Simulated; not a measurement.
# Troubleshooting: LaAl2Ge2

We look at LaAl2Ge2: a randomly packed, unrelaxed cell, with 5 atoms per cell.

Method: DFT, PBE, PAW, plane waves, scalar-relativistic (development build ahead of 0.2.0).

```yaml
crystal:
  lattice:
    - [6.183926, 0.090979, -0.961763]
    - [0.158141, 5.446752, -0.049616]
    - [-0.37297, -0.256018, 3.833873]
  atoms:
    - { symbol: Ge, position: [0.166845, 0.75261, 0.423673] }
    - { symbol: Ge, position: [0.827119, 0.451834, 0.327126] }
    - { symbol: Al, position: [0.204942, 0.091925, 0.976706] }
    - { symbol: Al, position: [0.400822, 0.522611, 0.992747] }
    - { symbol: La, position: [0.687643, 0.948785, 0.790618] }
hamiltonian:
  xc: pbe
  pseudopotentials: { kind: paw }
basis:
  ecutwfc: 420
kpoints:
  mp_grid: { grid: [4, 5, 7] }
scf:
  occupations: { method: fermi_dirac, width: 0.05 }
  lower_state_search: "off"
  algorithm: density_mixing
  max_iter: 50
  mixing: { algorithm: anderson, ndim: 1, beta: 0.1, preconditioner: none }
output:
  forces: true
  stress: true
```

The starting density is a sum of atomic densities corrected by a trained network, so it is already close to self-consistency.

Command:
```sh
dft run input.yaml --threads 2 --pin off --max-ram 5120MiB --backend cpu --events-out ev --progress --plain --runs-dir out
```

Time: 73 s on 2 threads of Intel(R) Xeon(R) Processor @ 2.50GHz (Skylake/Cascade Lake), on a shared host, peak memory 0.48 GiB.

```
iteration  Harris–Foulkes energy + 15916 (eV)  density residual (eV)
        1                              0.3736               1.35e-02
        2                              0.3761               7.04e-03
        3                              0.3764               4.62e-03
        4                              0.3764               3.24e-03
        5                              0.3764               2.37e-03
        6                              0.3764               1.78e-03
       10                              0.3762               6.33e-04
       14                              0.3760               2.46e-04
       19                              0.3759               8.06e-05
       23                              0.3759               3.39e-05
       28                              0.3759               1.18e-05
       32                              0.3759               5.12e-06
       37                              0.3759               1.83e-06
       41                              0.3759               8.05e-07
       46                              0.3759               2.92e-07
       47                              0.3759               2.38e-07
       48                              0.3759               1.95e-07
       49                              0.3759               1.59e-07
       50                              0.3759               1.30e-07
```

The run ends with: did not converge after 50 iterations: dr2 = 1.30e-7 (threshold 1.00e-7), under the density mixer `anderson` [...]

Task: Diagnose the failure and say what to change.

Result: The residual is still falling at the end, but too slowly: by 5.0 decades in 50 iterations (from 1.3e-02 to 1.3e-07 eV); the run has run out of iterations. The setting at fault is “linear mixing, β 0.1, no preconditioner”: with the default settings (MSR1 mixing, preconditioner Kerker) the same cell converges in 8 iterations, with no gap on the k-mesh. With simple mixing and a small β each step removes only a small part of the error. Changes that cure it: iteration limit raised to 200 (52 iterations). No help: β raised to 0.5 (cycles, last residual 7e+03 eV); Kerker preconditioner added (still too slow, last residual 1e-05 eV).
